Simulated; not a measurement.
## Si started on an Al site in zincblende AlN, 64 atoms, charge +1

All numbers come from an electronic-structure code (PAW, plane waves, no spin–orbit coupling) at the single k point (¼, ¼, ¼) without its symmetry partners. The atoms were relaxed with PBEsol in a fixed cell; other functionals are single points on those atoms unless said otherwise. The valence top and gap of the host come from its small cell on a dense mesh, with the band extrema sought between the mesh points, lined up by the mean potential, PBEsol gap 3.19 eV, HSE06 gap 4.55 eV. The charge correction uses an assumed dielectric constant of 8.5.

Relaxed structure:

```yaml
crystal:
  lattice:
    - [8.75544, 0.00000, 0.00000]
    - [0.00000, 8.75544, 0.00000]
    - [0.00000, 0.00000, 8.75544]
  atoms:
    - { symbol: Al, position: [0.99985, 0.99999, 0.00020] }
    - { symbol: Al, position: [0.99983, 0.00003, 0.50016] }
    - { symbol: Al, position: [0.99985, 0.49988, 0.00025] }
    - { symbol: Al, position: [0.99981, 0.50003, 0.50021] }
    - { symbol: Al, position: [0.49978, 0.99997, 0.00017] }
    - { symbol: Al, position: [0.49980, 0.00004, 0.50025] }
    - { symbol: Al, position: [0.49987, 0.49999, 0.00024] }
    - { symbol: Al, position: [0.24986, 0.25000, 0.00003] }
    - { symbol: Al, position: [0.24973, 0.24999, 0.49811] }
    - { symbol: Al, position: [0.24990, 0.74987, 0.00033] }
    - { symbol: Al, position: [0.24985, 0.74997, 0.50226] }
    - { symbol: Al, position: [0.74975, 0.25010, 0.00039] }
    - { symbol: Al, position: [0.74984, 0.25010, 0.50232] }
    - { symbol: Al, position: [0.74988, 0.74998, 0.00013] }
    - { symbol: Al, position: [0.74990, 0.75008, 0.49820] }
    - { symbol: Al, position: [0.24984, 0.99984, 0.25023] }
    - { symbol: Al, position: [0.24990, 0.00008, 0.75015] }
    - { symbol: Al, position: [0.24979, 0.49776, 0.25018] }
    - { symbol: Al, position: [0.24982, 0.50206, 0.75027] }
    - { symbol: Al, position: [0.74975, 0.00014, 0.25030] }
    - { symbol: Al, position: [0.74981, 0.99998, 0.75018] }
    - { symbol: Al, position: [0.74986, 0.50216, 0.25023] }
    - { symbol: Al, position: [0.74995, 0.49799, 0.75033] }
    - { symbol: Al, position: [0.99963, 0.25003, 0.25025] }
    - { symbol: Al, position: [0.99993, 0.25011, 0.75018] }
    - { symbol: Al, position: [0.00002, 0.74990, 0.25025] }
    - { symbol: Al, position: [0.99975, 0.74992, 0.75015] }
    - { symbol: Al, position: [0.49769, 0.24996, 0.25018] }
    - { symbol: Al, position: [0.50192, 0.25005, 0.75026] }
    - { symbol: Al, position: [0.50191, 0.75001, 0.25021] }
    - { symbol: Al, position: [0.49783, 0.74999, 0.75027] }
    - { symbol: Si, position: [0.49990, 0.50003, 0.50029] }
    - { symbol: N, position: [0.12514, 0.12535, 0.12555] }
    - { symbol: N, position: [0.12626, 0.12646, 0.62499] }
    - { symbol: N, position: [0.12632, 0.62467, 0.12668] }
    - { symbol: N, position: [0.12519, 0.62481, 0.62506] }
    - { symbol: N, position: [0.62455, 0.12645, 0.12665] }
    - { symbol: N, position: [0.62469, 0.12542, 0.62505] }
    - { symbol: N, position: [0.62468, 0.62489, 0.12552] }
    - { symbol: N, position: [0.61764, 0.61768, 0.61797] }
    - { symbol: N, position: [0.37529, 0.37540, 0.12553] }
    - { symbol: N, position: [0.38241, 0.38258, 0.61796] }
    - { symbol: N, position: [0.37539, 0.87386, 0.12663] }
    - { symbol: N, position: [0.37536, 0.87490, 0.62509] }
    - { symbol: N, position: [0.87366, 0.37560, 0.12672] }
    - { symbol: N, position: [0.87480, 0.37558, 0.62510] }
    - { symbol: N, position: [0.87487, 0.87502, 0.12562] }
    - { symbol: N, position: [0.87379, 0.87395, 0.62503] }
    - { symbol: N, position: [0.37523, 0.12536, 0.37568] }
    - { symbol: N, position: [0.37541, 0.12648, 0.87403] }
    - { symbol: N, position: [0.38244, 0.61769, 0.38278] }
    - { symbol: N, position: [0.37533, 0.62476, 0.87516] }
    - { symbol: N, position: [0.87366, 0.12648, 0.37582] }
    - { symbol: N, position: [0.87483, 0.12542, 0.87526] }
    - { symbol: N, position: [0.87480, 0.62492, 0.37570] }
    - { symbol: N, position: [0.87384, 0.62476, 0.87420] }
    - { symbol: N, position: [0.12509, 0.37545, 0.37567] }
    - { symbol: N, position: [0.12627, 0.37554, 0.87409] }
    - { symbol: N, position: [0.12633, 0.87384, 0.37579] }
    - { symbol: N, position: [0.12522, 0.87497, 0.87525] }
    - { symbol: N, position: [0.61765, 0.38266, 0.38278] }
    - { symbol: N, position: [0.62473, 0.37554, 0.87518] }
    - { symbol: N, position: [0.62465, 0.87497, 0.37575] }
    - { symbol: N, position: [0.62464, 0.87392, 0.87412] }
```

Chemical potentials μ are those of reference phases of the elements at zero temperature by the same functional (the usual solids, diamond for C, grey Sn, and the molecules H2, N2, O2, F2, Cl2, Br2 and S8).

```csv
functional,E(defect) − E(host) − Σ nμ + q·E_VBM (eV),monopole (eV),alignment (eV),formation energy at E_F = VBM (eV),moment (μB),"wall time, shared host"
PBEsol,-2.01,0.27,0.02,-1.72,0 (no spin),24 s on 8 threads of Neoverse-V2 (relaxation)
```

Q: Estimate the formation energy and moment that HSE06 gives on these atoms.

A: -2.33 eV at E_F = VBM (-2.62 eV before the monopole term 0.27 eV and the alignment 0.02 eV), moment 0 (no spin).

Q: How does the monopole term follow by hand for this cubic cell?

A: q²·α·e²/(4πε₀)/(2εL) with the Madelung constant α = 2.837 and e²/4πε₀ = 14.40 eV·Å: 1 × 2.837 × 14.40 / (2 × 8.5 × 8.755) = 0.27 eV.

HSE06 one-electron levels near the gap (the ten most localised at most), from the host's valence top, not corrected for the charge's images:

```tsv
level (eV)	spin	filling	atoms sharing it	element of the atom with most weight
-0.25	both	2.00	29.0	spread
-0.25	both	2.00	29.0	spread
-0.21	both	2.00	36.1	spread
-0.09	both	2.00	38.9	spread
-0.09	both	2.00	38.9	spread
```

All elements are taken at their own reference at once; growth conditions shift these energies, within the limits that competing phases set.

One k point and a cell of this size can leave errors of several tenths of an eV in such numbers.
